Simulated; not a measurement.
# NbP, rocksalt type: two electronic states of one cell

Aim: solve NbP, rocksalt type (a borrowed structure type, volume estimated) from each of its saved states, at one geometry and mesh, and see which is lowest and how they differ.

All numbers below are computed with an electronic-structure code (DFT, PBE, with U_eff = 2.14 eV on Nb d, plane waves, PAW).

## 1. Geometry

Symmetry: Fm-3m, No. 225, cubic system. The conventional cell has a = 5.300 Å, b = 5.300 Å, c = 5.300 Å, α = 90.00°, β = 90.00°, γ = 90.00°. Around Nb (site symmetry m-3m) lie 6 P at 2.65 Å. Around P (site symmetry m-3m) lie 6 Nb at 2.65 Å.

As a file:

```
Nb P
1.0
     5.30009    2.65005    2.65005
     2.65005    5.30009    2.65005
     2.65005    2.65005    5.30009
Nb P
2 2
Direct
  0.00000 0.00000 0.00000
  0.50000 0.50000 0.50000
  0.25000 0.25000 0.25000
  0.75000 0.75000 0.75000
```

The states: A, Nb1 up, Nb2 up (collinear spin); B, Nb1 up, Nb2 down (collinear spin). Each run reads its own saved solution as saved_state.

## 2. State A: the run

input.yaml

```yaml
crystal:
  lattice:
    - [5.30009049, 2.65004525, 2.65004525]
    - [2.65004525, 5.30009049, 2.65004525]
    - [2.65004525, 2.65004525, 5.30009049]
  atoms:
    - { symbol: Nb, position: [0.0, 0.0, 0.0], spin: 2.0 }
    - { symbol: Nb, position: [0.5, 0.5, 0.5], spin: 2.0 }
    - { symbol: P, position: [0.25, 0.25, 0.25] }
    - { symbol: P, position: [0.75, 0.75, 0.75] }
kpoints:
  mp_grid: { grid: [6, 6, 6], shift: [0, 0, 0] }
magnetization:
  spin_polarized: true
scf:
  occupations: { method: fermi_dirac, width: 0.0598 }
  lower_state_search: "off"
  max_iter: 200
hamiltonian:
  pseudopotentials: { kind: paw }
  xc: pbe
  hubbard:
    projectors: all-electron-ortho-atomic
    sites: [{ species: Nb, l: d, u_eff: 2.14 }]
basis:
  ecutwfc: 420
  fft_grid_basis: typed
output:
  forces: true
  stress: true
  eigenvalues: true
  bader: true
  populations: true
  elf: true
  write_potential: true
  volumetric_format: npy
  dos:
    e_range: [-12, 8]
    de: 0.05
    projected: { site_lists: { Nb: [Nb], P: [P] } }
checkpoint:
  read: saved_state
```

What it wrote, shortened:

```text
Warning: checkpoint.read: basis.xc_grid differs: saved 1, current 2 (points along each axis for each point of the dense box; where the key is left out runs that use forces, runs that use the stress, dielectric runs by a finite field, finite-displacement phonons, runs of [...]
Warning: RAYON_NUM_THREADS=1 ignored (pool sized by the plan → 1); use --threads N
Nb: projections on atomic orbitals take those of the free atom [Ar 3d10] 4s2 4p6 4d4 5s1, of charge +0.00 (hamiltonian.pseudopotentials.projection_atoms); the dataset's partial waves leave at most 4.9e-6 of an orbital's norm unspanned inside its sphere
P: projections on atomic orbitals take those of the free atom [Ne] 3s2 3p3, of charge +0.00 (hamiltonian.pseudopotentials.projection_atoms); the dataset's partial waves leave at most 1.0e-7 of an orbital's norm unspanned inside its sphere
[...]
Pseudopotentials: kind: paw
Pseudopotential: Nb, paw, valence charge 13, recommended cutoff 420 eV (normal), Nb.paw
Pseudopotential: P, paw, valence charge 5, recommended cutoff 420 eV (normal), P.paw
Functional definition: PBE
[...]
Crystal: 4 atoms, lattice volume = 74.442 Å³
Basis set: ecut = 420 eV, 1443 PW (Γ), exchange–correlation on 90×90×90 points (8 copies of the dense FFT grid, shifted against one another)
Bands: 24, of which v1, the nominal top of the filled ones, is band 18 counted from 1 (17 counted from 0)
Symmetry: 24 space group operations
Space group: Fm-3m (ITA 225), of the structure as read, at distance tolerance 4.2e-5 Å
[...]
SCF converged after 6 iterations
Magnetization: 1.4881 μB (18.7441 up, 17.2559 down)
Absolute magnetization: 1.6756 μB (∫|ρ↑−ρ↓|, with the PAW one-centre terms)
Spin contamination: 0.0281 ħ² per cell (⟨S²⟩ above its minimum at these occupations)
Per-site moments (μB) at R_I (Å): [(0.5631291476849601, 1.09314366253125), (0.5631291476849596, 1.0931436625312494), (-0.043545897627643736, 1.09314366253125), (-0.043545897627643645, 1.0931436625312494)]
Free energy (F): -10612.746612 eV
[...]
E sigma→0 (E₀):  -10612.730207 eV
Entropy (-TS):   -0.032810 eV (-8.203 meV/atom)
Fermi energy:    13.266888 eV
[...]
--- Forces (eV/Å), atoms counted from 1 ---
  atom   1  Nb    -0.00000000     0.00000000    -0.00000000
  atom   2  Nb    -0.00000000    -0.00000000     0.00000000
  atom   3  P      0.00000000    -0.00000000     0.00000000
  atom   4  P     -0.00000000    -0.00000000     0.00000000
[...]
--- Stress (GPa, compression-positive) ---
      -14.595000      -0.086532      -0.086532
       -0.086532     -14.595000      -0.086532
       -0.086532      -0.086532     -14.595000
  P = ⅓ Tr σ = -14.5950 GPa (-145.950 kbar)
--- Band table (eV; the first three rows and the last of 64) ---
[... band rows left out ...]
[...]
Occupation matrices written to <dir>
--- Löwdin populations: 4 sites ---
  site symbol       q [e]    m [muB]
     0     Nb     12.7013     0.8279
     1     Nb     12.7013     0.8279
     2      P      5.2014    -0.0969
     3      P      5.2014    -0.0969
  spilling = 0.005401 (of n_electrons = 36.000000)
--- Bader charges: 4 sites ---
  site symbol  charge [e]  shift [e]    m [muB]
     0     Nb      1.3536     0.0008     0.7102
     1     Nb      1.3536     0.0008     0.7102
     2      P     -1.3536     0.0008     0.0339
     3      P     -1.3536     0.0008     0.0339
  estimated error of the sums over rays = 6.6e-4 e
```

Run time: 48 s. Hardware: 1 thread of an Arm CPU, shared host; peak memory 0.49 GiB.

## 3. What state A looks like

Counts of states in windows (eV from the Fermi level; tetrahedra), total and projected:

```
from    to  total    up  down  Nb d   P p
-7.0  -6.0   0.19  0.16  0.03  0.05  0.10
-6.0  -5.0   2.30  1.25  1.05  0.62  1.31
-5.0  -4.0   3.47  2.08  1.39  1.24  2.02
-4.0  -3.0   4.71  2.08  2.63  2.18  2.41
-3.0  -2.0   1.33  0.48  0.85  0.60  0.70
-2.0  -1.0   1.19  0.90  0.29  0.83  0.31
-1.0   0.0   2.68  1.70  0.98  2.22  0.32
```

The bands computed are complete only to about 0.7 eV above the Fermi level.

Gathered by element (positive charge: electrons given up): Löwdin charges also hold the electrons that the projection spills.

```
element  atoms  Bader charge (e)  Bader volume (Å³)  Löwdin charge (e)  Bader moment, size (μB)
     Nb      2             +1.35               15.3              +0.30                     0.71
      P      2             -1.35               21.9              -0.20                     0.03
```

The Löwdin projection spills 0.5 % of the electrons and depends on the orbitals chosen; where it disagrees with Bader's partition, neither is an observable.

Eigenvalues of the corrected shells' occupation matrices:

```
atom  shell  spin               eigenvalues
 Nb1      d    up  0.48 0.48 0.52 0.52 0.52
 Nb1      d  down  0.31 0.31 0.32 0.38 0.38
 Nb2      d    up  0.48 0.48 0.52 0.52 0.52
 Nb2      d  down  0.31 0.31 0.32 0.38 0.38
```

The main site moments: Nb1 up, Nb2 up.

## 4. Run from state B

Edit input.yaml of step 2 so:

```diff
@@ -10,4 +10,16 @@
     - { symbol: P, position: [0.75, 0.75, 0.75] }
+  symmetry: { detect: false, time_reversal: true }
 kpoints:
   mp_grid: { grid: [6, 6, 6], shift: [0, 0, 0] }
+  band_path:
+    path:
+      - [0.0, 0.0, 0.0]
+      - [0.5, 1.0, 0.5]
+      - [0.875, 1.25, 0.875]
+      - [1.125, 1.125, 0.75]
+      - [0.0, 0.0, 0.0]
+      - [1.0, 1.0, 1.0]
+      - [1.0, 1.25, 0.75]
+      - [0.5, 1.0, 0.5]
+    npoints: 8
 magnetization:
```

What it wrote, shortened:

```text
Warning: checkpoint.read: basis.xc_grid differs: saved 1, current 2 (points along each axis for each point of the dense box; where the key is left out runs that use forces, runs that use the stress, dielectric runs by a finite field, finite-displacement phonons, runs of [...]
Warning: RAYON_NUM_THREADS=1 ignored (pool sized by the plan → 1); use --threads N
Nb: projections on atomic orbitals take those of the free atom [Ar 3d10] 4s2 4p6 4d4 5s1, of charge +0.00 (hamiltonian.pseudopotentials.projection_atoms); the dataset's partial waves leave at most 4.9e-6 of an orbital's norm unspanned inside its sphere
P: projections on atomic orbitals take those of the free atom [Ne] 3s2 3p3, of charge +0.00 (hamiltonian.pseudopotentials.projection_atoms); the dataset's partial waves leave at most 1.0e-7 of an orbital's norm unspanned inside its sphere
[...]
[... 4 set-up lines as earlier in the session ...]
[...]
Crystal: 4 atoms, lattice volume = 74.442 Å³
[...]
WARN: the starting moments were not kept: 1 of 2 ended reversed and 1 kept their direction, counting a site from 0.1 of the cell's largest site moment. The largest reversed, site 1 (counted from 0, in the order of the report's site_moments_mub), started with +2.0 μB and closes at -1.1e0 [...]
Free energy (F): -10612.852163 eV
[...]
E sigma→0 (E₀):  -10612.836130 eV
Entropy (-TS):   -0.032065 eV (-8.016 meV/atom)
Fermi energy:    13.152846 eV
[...]
--- Forces (eV/Å), atoms counted from 1 ---
  atom   1  Nb     0.00000001    -0.00000003     0.00000001
  atom   2  Nb     0.00000000     0.00000002     0.00000001
  atom   3  P     -0.00000777    -0.00000405    -0.00000820
  atom   4  P      0.00000776     0.00000403     0.00000819
[...]
--- Stress (GPa, compression-positive) ---
       -6.832877      -0.094309      -3.098144
       -0.094312     -12.378578      -0.094290
       -3.098144      -0.094287      -6.832923
  P = ⅓ Tr σ = -8.6815 GPa (-86.815 kbar)
--- Band table (eV; the first three rows and the last of 224) ---
[... band rows left out ...]
[...]
Occupation matrices written to <dir>
--- Löwdin populations: 4 sites ---
  site symbol       q [e]    m [muB]
     0     Nb     12.6499     1.5773
     1     Nb     12.6499    -1.5773
     2      P      5.2631     0.0000
     3      P      5.2631     0.0000
  spilling = 0.004833 (of n_electrons = 36.000000)
--- Bader charges: 4 sites ---
  site symbol  charge [e]  shift [e]    m [muB]
     0     Nb      1.3422     0.0008     1.3610
     1     Nb      1.3422     0.0008    -1.3610
     2      P     -1.3422     0.0008     0.0000
     3      P     -1.3422     0.0008     0.0000
  estimated error of the sums over rays = 6.0e-4 e
```

Run time: 2.3 min. Hardware: 1 thread of an Arm CPU, shared host; peak memory 0.75 GiB.

## 5. What state B looks like

Counts of states in windows (eV from the Fermi level; tetrahedra), total and projected:

```
from    to  total    up  down  Nb d   P p
-7.0  -6.0   0.09  0.04  0.04  0.03  0.05
-6.0  -5.0   2.00  1.00  1.00  0.60  1.08
-5.0  -4.0   3.07  1.53  1.53  1.02  1.83
-4.0  -3.0   5.12  2.56  2.56  2.37  2.60
-3.0  -2.0   1.67  0.84  0.84  0.77  0.87
-2.0  -1.0   1.62  0.81  0.81  1.07  0.46
-1.0   0.0   2.33  1.17  1.17  1.83  0.40
 0.0   1.0   3.37  1.68  1.68  2.64  0.49
```

The bands computed are complete only to about 1.6 eV above the Fermi level.

Gathered by element (positive charge: electrons given up): Löwdin charges also hold the electrons that the projection spills.

```
element  atoms  Bader charge (e)  Bader volume (Å³)  Löwdin charge (e)  Bader moment, size (μB)
     Nb      2             +1.34               15.4              +0.35                     1.36
      P      2             -1.34               21.8              -0.26                     0.00
```

The Löwdin projection spills 0.5 % of the electrons and depends on the orbitals chosen; where it disagrees with Bader's partition, neither is an observable.

Occupation eigenvalues of the Hubbard shells:

```
atom  shell  spin               eigenvalues
 Nb1      d    up  0.41 0.45 0.55 0.59 0.86
 Nb1      d  down  0.16 0.19 0.19 0.37 0.39
 Nb2      d    up  0.16 0.19 0.19 0.37 0.39
 Nb2      d  down  0.41 0.45 0.55 0.59 0.86
```

The main site moments: Nb1 up, Nb2 down.

## 6. Results

```
state  free energy (meV/atom)  largest site moment (μB)  size of the net moment (μB/cell)  gap (eV)  pressure (GPa)  largest force (eV/Å)  SCF cycles
    A                    26.4                      0.56                              1.49     metal           -14.6                  0.00           6
    B                     0.0                      1.06                              0.00     metal            -8.7                  0.00          12
```

**Reading.** State B wins by 26.4 meV per atom over A. At the same volume their pressures differ by 5.9 GPa. Every run converged, so convergence alone does not show that a state is the lowest.

Caveats: the k mesh is coarse for a cell without a gap.
